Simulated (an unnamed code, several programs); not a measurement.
Cd2TeSe as one 4-atom ordering (P3m1) on the wurtzite lattice, relaxed with PBE in the unnamed code (plane waves, PAW): the symmetry is P3m1 (No. 156, trigonal); conventional cell a = 4.531 Å, c = 7.413 Å, 32.96 Å³ an atom. Se has 4 Cd at 2.68–2.74 Å; Te has 4 Cd at 2.82–2.87 Å; Cd has 1 Se at 2.68 Å and 3 Te at 2.82 Å; Cd has 3 Se at 2.74 Å and 1 Te at 2.87 Å. The cell was then scaled with its shape and fractional coordinates held, which makes it stiffer than a relaxed compression. These are computed values for a spin-unpolarised cell that may be hypothetical; none is a measurement.

```csv
V (Å³/atom),E (meV/atom)
30.979,16.21
31.968,3.78
32.957,0.00
34.934,13.15
```

(1) Pass a cubic E = c₀ + c₁u + c₂u² + c₃u³, with u = V − 32.709 Å³, through these points.

(2) Where is the minimum, and what bulk modulus follows?

(3) Predict the energy and the pressure at the withheld volume, 33.945 Å³.

## Answers

(1) c₀ = 0.21, c₁ = -1.793, c₂ = 3.921, c₃ = -0.2252 (meV and Å³).

(2) dE/du = 0 at u = +0.233, so V₀ = 32.94 Å³. B = V₀ d²E/dV² = 32.94 × (2c₂ + 6c₃u) = 32.94 × 7.527 = 248 meV/Å³, and 1 meV/Å³ is 0.16022 GPa: 40 GPa. A third-order Birch-Murnaghan fit to all five points gives 32.95 Å³ and 39 GPa.

(3) With u = +1.236: E ≈ 3.56 meV and P = −dE/dV ≈ -1.10 GPa. The run gives 3.50 meV and, from its stress, -1.09 GPa.

Run times: 5 of the runs behind this (PBE single point; inputs of 4 atoms) took 6.1 to 6.8 s of wall time each (median 6.4 s), on 2 threads of Arm Neoverse V1. Launch command: `dft run input.yaml --threads 2 --pin off --max-ram 2764MiB --backend cpu --events-out ev --progress --plain --runs-dir out`. The hosts were shared with other jobs. The unnamed code was a development build.
